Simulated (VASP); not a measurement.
Crystal: CaS.

```xyz
4
Lattice="3.9462 0.0000 0.0000 0.0000 3.9462 0.0000 0.0000 0.0000 5.7721" Properties=species:S:1:pos:R:3 pbc="T T T"
Ca    0.0000    0.0000    5.7721
Ca    1.9731    1.9731    2.8860
S     1.9731    1.9731    0.0000
S     0.0000    0.0000    2.8860
```

The cell comes from a database or a generator and needn't be the stable form of this composition.

Program: VASP 6.6.1. Alike in all runs: level PBE; potentials or basis VASP PAW PBE potentials, release 64 (Ca_sv, S); cell as given; k mesh 6 × 6 × 4; cutoff (eV) 520; smearing gaussian 0.02 eV. Hardware: 1 thread of Intel(R) Xeon(R) Platinum 8488C (Sapphire Rapids), with other jobs on the host.

Q: Order these runs on this cell by their wall time, lowest first.
A. task band structure; spin non-collinear, zero start, SOC; further INCAR settings ALGO = Fast; EDIFF = 1e-06; NBANDS = 46
B. task electrostatic potential; spin off; further INCAR settings ALGO = Fast; EDIFF = 1e-06
C. task band structure; spin off; further INCAR settings ALGO = Fast; EDIFF = 1e-06; NBANDS = 24

A: B (75 s), C (260 s), A (1300 s).
